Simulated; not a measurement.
SrBRh: convergence with k mesh

Input of the first run (k mesh 3 × 3 × 2); the others differ in this setting and in those tied to it:

Contents of input.yaml:

```yaml
crystal:
  lattice:
    - [3.06794337, 0.0, 0.0]
    - [-1.53397169, 2.6569169, 0.0]
    - [0.0, 0.0, 6.6079268]
  atoms:
    - { symbol: Sr, position: [0.009345, 0.018285, 0.499549] }
    - { symbol: B, position: [-0.027157, -0.025214, -0.008093] }
    - { symbol: Rh, position: [0.687714, 0.35506, 0.005296] }
hamiltonian:
  xc: r2scan
  pseudopotentials: { kind: paw }
kpoints:
  mp_grid: { grid: [3, 3, 2] }
scf:
  occupations: { method: methfessel_paxton, width: 0.1 }
output:
  forces: true
  stress: true
  eigenvalues: true
```

Potentials or basis: built-in PAW.

The run is started by

```bash
$ dft run input.yaml --threads 2 --pin off --max-ram 5632MiB --backend cpu --events-out ev --progress --plain --runs-dir out
```

The cell isn't the ideal one: atoms moved at random, drawn with an rms of 0.05 Å.

The cell was built by a generator and needn't be a form met in nature.

Hardware: 2 threads of Arm Neoverse V1, on a shared host.

```tsv
k mesh	energy less the tightest run, at zero smearing (meV/atom)	pressure (GPa)	largest force (eV/Å)	SCF cycles	CPU time (s)	peak memory (GiB)
3 × 3 × 2	-87.01	33.79	7.170	44	23	0.41
4 × 4 × 2	-24.26	33.25	5.159	13	10	0.43
5 × 5 × 2	-29.93	33.48	6.634	10	11	0.44
6 × 6 × 3	30.81	34.92	5.664	12	20	0.48
7 × 7 × 3	17.80	35.10	6.107	9	20	0.5
9 × 9 × 4	0.32	34.47	5.980	8	38	0.58
11 × 11 × 5	-2.43	33.99	6.038	8	66	0.72
14 × 14 × 6	0.72	34.26	6.064	8	120	1
16 × 16 × 7	0.00	34.15	6.047	8	190	1.4
```

Against the tightest run, the energy stays within 1 meV/atom from 14 × 14 × 6 on. Not settled before the last step: the pressure (to 0.1 GPa), the largest force (to 0.005 eV/Å). Meshes of other sizes hit other points, so gaps and Fermi surfaces needn't settle smoothly. The tightest run that finished is the yardstick and may itself not be fully converged.

Caveat, for the tightest run too: the PAW data sets come from PBE, with cores solved anew for the run's functional, which leaves a small shift of forces and pressure.
